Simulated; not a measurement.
CSiHF, CGeHF, CSnHF: one prototype (chair-type functionalised monolayer), with Si, Ge, Sn on the same site. Each was relaxed with r2SCAN, and the gaps are read on those cells (d direct, i indirect). Simulated, non-magnetic, generated structures, which need not be known phases.

| compound | a (Å) | gap, PBE (eV) | gap, r2SCAN (eV) | gap, HSE06 (eV) |
| --- | --- | --- | --- | --- |
| CSiHF | 3.104 | 3.49 d (Γ) | 4.17 d (Γ) | 4.38 d (Γ) |
| CGeHF | 3.254 | 3.11 d (Γ) | 3.72 d (Γ) | 3.95 d (Γ) |
| CSnHF | 3.605 | 1.96 d (Γ) | 2.28 d (Γ) | 2.86 d (Γ) |

From CSiHF to CGeHF, a changes by +0.150 Å and the HSE06 gap by -0.43 eV. From CGeHF to CSnHF, a changes by +0.351 Å and the HSE06 gap by -1.09 eV.

Spin-orbit coupling is left out, which matters wherever the heavy atoms make up the band edges.

The meshes of the hybrids are coarse, so their gaps aren't converged to the digits shown.

Cost: 15 timed runs behind this (inputs of 4 atoms) took 4.4 s to 2.2 min of wall time each (median 18 s), on 4 threads of Arm Neoverse V2. The hosts were shared, so the times are rough. The program was a development build.
